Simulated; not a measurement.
CsCl in the h-MgO structure, relaxed with r2SCAN, was run in a plane-wave code under altered settings. All numbers are computed, without spin polarisation but where a row says otherwise.

```
CELL_PARAMETERS angstrom
5.93861 0.00000 0.00000
-2.96930 5.14298 0.00000
0.00000 0.00000 6.95421
ATOMIC_POSITIONS crystal
Cs 0.33333 0.66667 0.25000
Cs 0.66667 0.33333 0.75000
Cl 0.66667 0.33333 0.25000
Cl 0.33333 0.66667 0.75000
```

The base run's other keys:
```yaml
kpoints:
  mp_grid: { grid: [3, 3, 2] }
hamiltonian:
  xc: hse06
scf:
  occupations: { method: fixed }
  n_extra_bands: 5
```

It takes 11 iterations with 4139 plane waves at 420 eV and 6 k points, and leaves a mean stress of +0.11 GPa. The gap over this mesh is 5.670 eV. It ran on 4 threads of Arm Neoverse N1 (shared host).

Outcomes, with energy and stress as changes against the base:

| setting | outcome | ΔF (meV/atom) | Δ mean stress (GPa) | gap on the mesh (eV) | iterations | wall time |
| --- | --- | --- | --- | --- | --- | --- |
| hamiltonian.xc: lc_wpbe | converged | – | 0.0 | 10.895 | 15 | 36 s |
| PBE hybrid, exx coeff 0.5, unscreened | converged | – | -0.2 | 8.383 | 16 | 25 s |
| scf.mixing.beta: 1.0 | converged | 0.0 | 0.0 | 5.670 | 12 | 21 s |

A dash marks a value that wasn't obtained or can't be compared. Stress is positive in compression. The base took 21 s. The base's mesh is coarse for a hybrid, so its own values aren't converged.

- hamiltonian.xc: lc_wpbe. The mean stress moves by 0.0 GPa and the gap on the mesh by +5.225 eV (to 10.895). It's another functional on the same cell, so totals aren't comparable.
- PBE hybrid, exx coeff 0.5, unscreened. That is 50 % exact exchange, at all ranges, against HSE06's 25 % screened at 0.208 1/Å. The mean stress moves by -0.2 GPa and the gap on the mesh by +2.713 eV (to 8.383). Totals of different functionals aren't comparable.

Within 1 meV an atom, 0.1 GPa and 0.005 eV of the base stay: scf.mixing.beta: 1.0.

The runs are scalar-relativistic, without spin-orbit coupling.

The stress of a hybrid is loosely converged in these runs.

The meshes of the hybrids are coarse, so their gaps aren't converged to the digits shown.
